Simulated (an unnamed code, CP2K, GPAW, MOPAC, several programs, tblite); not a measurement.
Many methods on one cell: Cd2SeO (ordering on wurtzite)

Cd2SeO as one 4-atom ordering (P3m1) on the wurtzite lattice, relaxed with r2SCAN in the unnamed code, was computed with several methods. Space group P3m1 (No. 156), trigonal; conventional cell a = 3.933 Å, c = 6.549 Å, 21.93 Å³ an atom. Around O lie 4 Cd at 2.17–2.33 Å; around Se lie 4 Cd at 2.58–2.65 Å; around Cd lie 1 O at 2.17 Å and 3 Se at 2.58 Å; around Cd lie 3 O at 2.33 Å and 1 Se at 2.65 Å. These are computed values for a spin-unpolarised cell that may be hypothetical; none is a measurement.

```
O Se Cd
1.0
     3.93263    0.00000    0.00000
    -1.96631    3.40575    0.00000
     0.00000    0.00000    6.54928
O Se Cd
1 1 2
Direct
  0.66667 0.33333 0.00532
  0.33333 0.66667 0.48767
  0.66667 0.33333 0.67330
  0.33333 0.66667 0.08371
```

Gaps and times are for a single point on this cell; volume and bulk modulus come from each method's own relaxation or energy curve at fixed shape, which is too stiff where a cell has free coordinates or axes. Times are rough, from shared hosts (Arm Neoverse V1), and each method has its own mesh and cell size. A double dagger marks a value from a curve with shape and coordinates held. A star marks a curve whose lowest point is an end point. PM6 (MOPAC), PM7 (MOPAC), GFN1-xTB (tblite), GFN2-xTB (tblite) treat a cluster of cells at its zone centre, which samples few k points: where these miss a band edge, the gap comes out too large for that reason alone. Gaps from k meshes are read at a limited set of points (mesh, symmetry points, PBE's band edges), so each method's own least gap may be somewhat smaller. xTB and the PM methods were fitted mostly to molecules, and can miss a solid's gap by electronvolts. Minimal bases can be far off for gaps. d marks a direct gap, i an indirect one (no mark: not told apart), a dash a value that wasn't computed or didn't pass its checks.

| method | kind | gap (eV) | own volume (Å³/atom) | bulk modulus (GPa) | atoms computed | processor time |
| --- | --- | --- | --- | --- | --- | --- |
| GFN1-xTB (tblite) | tight binding | 0 | 24.18*‡ | 38*‡ | 72 | – |
| PM7 (MOPAC) | semi-empirical | 4.72 | – | – | 72 | – |
| light PBE (260 eV and a coarse mesh) | light plane-wave | overlap 0.10 | – | – | 4 | 3.7 s |
| GFN2-xTB (tblite) | tight binding | 0 | 23.70‡ | 29‡ | 72 | – |
| PM6 (MOPAC) | semi-empirical | 2.99 | – | – | 72 | – |
| PBE/SZV (CP2K) | small basis | 0 | 23.99*‡ | 61*‡ | 4 | – |
| PBE | semilocal | overlap 0.10 | 22.72 | 62‡ | 4 | 24 s |
| PBE/DZVP (CP2K) | small basis | overlap 0.10 | 23.09‡ | 61‡ | 4 | – |
| r2SCAN | semilocal | overlap 0.05 | 21.93 | 73‡ | 4 | 56 s |
| PBE/single zeta (GPAW) | small basis | overlap 0.05 | – | – | 4 | – |

Volumes against r2SCAN's: PBE +3.6 %.

With PBE and r2SCAN the bands overlap or touch, or nearly. Semilocal functionals can close a real gap, so this doesn't show a metal; small gaps of other methods may in turn close between the points read or with spin-orbit coupling, and the solid may be a semimetal.

Spin-orbit coupling is left out.
